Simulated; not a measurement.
All numbers below come from an electronic-structure code, DFT PBE, scalar-relativistic, plane waves, PAW. Settings: cutoff 420 eV, Γ-centred meshes spaced at most about 0.3 Å⁻¹, and about 0.25 Å⁻¹ or finer for metals (2π included), Gaussian smearing. No spin polarisation.

Formation energies are uncorrected and refer to the elements' standard structures at the same level.

These are static total energies at zero pressure. The comparison covers the computed candidates alone. These runs have no spin–orbit coupling, which can matter for Te. Kohn–Sham gaps at this level usually fall short of measured ones. The missing spin–orbit coupling can work the other way here. The reference form of Te is held partly by dispersion forces, which this level lacks.

A search for Be2ZnTe3 gave 5 distinct relaxed structures. Coordination counts Te atoms around Be and Zn (those within 1.25 times the shortest such distance or 1.15 times the sum of covalent radii, 1.27 where that leaves under three). Cells relaxed within their symmetry can be saddle points.

Task: Which structure of Be2ZnTe3 came out lowest?

Result: The one with Be and Zn ordered on zinc blende sites, space group I-4m2 (No. 119), reached from: Be and Zn ordered on zinc blende sites. It has a = 4.112 Å, c = 17.633 Å, 24.8 Å³/atom, a gap of 1.99 eV on the mesh. Be has 4 Te at 2.47–2.48 Å; Zn is surrounded by 4 Te at 2.64 Å; around Te on a site of symmetry 2mm lie 2 Be at 2.47 Å and 2 Zn at 2.64 Å; Te on a site of symmetry -4m2 has 4 Be at 2.48 Å. Its energy over the elements is −0.376 eV/atom. Whether it is stable depends on the other phases of the system, which aren't compared here. An observed structure of this formula, if there is one, may be missing.

```yaml
crystal:
  lattice:
    - [-2.05601, 2.05601, 8.81640]
    - [2.05601, -2.05601, 8.81640]
    - [2.05601, 2.05601, -8.81640]
  atoms:
    - { symbol: Be, position: [0.67120, 0.67120, 0.00000] }
    - { symbol: Be, position: [0.32880, 0.32880, 0.00000] }
    - { symbol: Zn, position: [0.00000, 0.00000, 0.00000] }
    - { symbol: Te, position: [0.59356, 0.09356, 0.50000] }
    - { symbol: Te, position: [0.25000, 0.75000, 0.50000] }
    - { symbol: Te, position: [0.90644, 0.40644, 0.50000] }
```

Task: How much higher is the I4/mmm structure with 21.0 Å³/atom and coordination Be 6, Zn 6 (reached from: Be and Zn ordered on rock salt sites)?

Result: 0.45 eV/atom. It has no gap on its mesh.

Task: How much higher is the P3m1 structure with 24.9 Å³/atom and coordination Be 4, Zn 4 (reached from: Be and Zn ordered on zinc blende sites)?

Result: 10 meV/atom. Its gap on the mesh is 1.87 eV.

Some candidate types were left out of the draw beforehand, so a known form may be missing.
